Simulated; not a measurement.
An input:

```yaml
crystal:
  lattice:
    - [0.0, 3.186151128, 3.186151128]
    - [3.186151128, 0.0, 3.186151128]
    - [3.186151128, 3.186151128, 0.0]
  atoms:
    - { symbol: Zr, position: [0.125, 0.125, 0.125] }
    - { symbol: Zr, position: [0.875, 0.875, 0.875] }
hamiltonian:
  xc: rpbe
  pseudopotentials:
    kind: paw
    paw:
      Zr: "pseudopotentials/Zr.paw"
basis:
  ecutwfc: 420
  fft_grid_basis: typed
kpoints:
  mp_grid: { grid: [14, 14, 14], shift: [0, 0, 0] }
magnetization:
  spin_polarized: false
scf:
  occupations: { method: fermi_dirac, width: 0.1 }
```

Terminal output

```
Engine: dft, x86_64-unknown-linux-gnu
Pseudopotentials: kind: paw
Pseudopotential: Zr, paw, valence charge 12, recommended cutoff 420 eV (normal) 
Functional definition: RPBE
  parameter kappa = 0.804
  parameter beta = 0.06672455060314922
  exchange = rpbe_x(kappa = kappa, mu = beta*pi^2/3)
  correlation = pbe_c(beta = beta)
Crystal: 2 atoms, lattice volume = 64.689 Å³
Basis set: ecut = 420 eV, 1243 PW (Γ)
Bands: 16, of which v1, the nominal top of the filled ones, is band 12 counted from 1 (11 counted from 0)
Symmetry: 48 space group operations
Space group: Fd-3m (ITA 227), of the structure as read, at distance tolerance 4.0e-5 Å
k-points: 104 of 2744
Non-local potential: Zr, projectors of the file, l = 0: 3, l = 1: 2, l = 2: 2, l = 3: 2
PAW form: soft (Blöchl's): semilocal exchange-correlation on the pseudo side does not see the compensation charge
PAW frozen core: Zr, regenerated for the run's functional, and the local potential with it (the file was generated under x = pbe(κ = 0.804, μ = 0.2195149727645171), c = pbe(β = 0.06672455060314922))
PAW one-centre angular grid: Zr, 590 points (default); XC on 64 Gauss nodes
Initial density: superposition of atomic densities (neutral atoms: chi_scale 0, normalization atom), corrected by the library's trained network
Initial wavefunctions: pseudopotential atomic-orbital guess
Functional: x = rpbe, c = pbe(β = 0.06672455060314922)
SCF iter   1: F=—  HF=-8376.613460 eV  |F-HF|=—  |Δ(HF+E_count)|=         —  Δρ=7.14e-3  dr2=2.69e-2  ethr=1.77e-3  ⟨swp⟩=4.5  Hψ=7044  notcnv=0
SCF iter   2: F=—  HF=-8376.616302 eV  |F-HF|=—  |Δ(HF+E_count)|=   2.84e-3  Δρ=4.13e-3  dr2=9.92e-3  ethr=1.12e-4  ⟨swp⟩=1.0  Hψ=2497  notcnv=0
SCF iter   3: F=—  HF=-8376.617229 eV  |F-HF|=—  |Δ(HF+E_count)|=   9.28e-4  Δρ=5.72e-4  dr2=3.00e-4  ethr=4.13e-5  ⟨swp⟩=2.0  Hψ=2092  notcnv=0
SCF iter   4: F=—  HF=-8376.617230 eV  |F-HF|=—  |Δ(HF+E_count)|=   6.84e-7  Δρ=2.03e-4  dr2=1.76e-5  ethr=1.25e-6  ⟨swp⟩=2.7  Hψ=3096  notcnv=0
SCF iter   5: F=—  HF=-8376.617241 eV  |F-HF|=—  |Δ(HF+E_count)|=   1.09e-5  Δρ=6.65e-5  dr2=3.50e-6  ethr=7.32e-8  ⟨swp⟩=3.0  Hψ=3068  notcnv=0
SCF iter   6: F=—  HF=-8376.617243 eV  |F-HF|=—  |Δ(HF+E_count)|=   2.56e-6  Δρ=1.95e-5  dr2=2.14e-7  ethr=1.46e-8  ⟨swp⟩=2.0  Hψ=2084  notcnv=0
SCF iter   7: F=-8376.617244 eV  HF=-8376.617244 eV  |F-HF|=6.19e-9  |Δ(HF+E_count)|=   2.16e-7  Δρ=2.59e-6  dr2=3.90e-9  ethr=4.17e-10  ⟨swp⟩=2.0  Hψ=3363  notcnv=0
SCF 1 converged in 7 iterations: F = -8376.617244 eV  dr2 = 3.90e-9
SCF converged after 7 iterations
Free energy (F): -8376.617244 eV
Harris-Foulkes:  -8376.617244 eV  (|F-HF|=6.19e-9)
Internal energy: -8376.447086 eV  (E = F + TS)
E sigma→0 (E₀):  -8376.532165 eV
Entropy (-TS):   -0.170158 eV (-85.079 meV/atom)
Fermi energy:    8.924429 eV
--- Per-component energies (eV) ---
  E_band       = -310.623836
  E_kinetic    = 664.896013
  E_local      = -1819.295518  (includes V_loc(G=0)·N_el)
  E_nonlocal   = 165.807893
  E_hartree    = 608.373072
  E_xc         = -320.223368
  E_vxc        = -377.093455  (∫ρ·V_xc dr)
  E_paw        = -5922.984376  (= ΣΔE_a)
  E_vpaw       = -161.685227  (= ΣTr[D̂ρ^β])
  E_aug_tail   = 0.000053  (compensation charges beyond the density's cutoff)
  E_ewald      = -1752.865601
  E_core_change = -0.155255  (= ΣΔE_core)
  E_smearing   = -0.170158  (= −TS)
  E_closure    = 0.000000  (closes the sum)
  Σ components = -8376.617244   (vs F -8376.617244, Δ=0.00e0)
```

The run behind this (2 atoms in its input) took 2.9 s (wall time) on 2 threads of Intel Xeon Platinum 8259CL (Skylake/Cascade Lake). The host was shared, and the program was a development build.
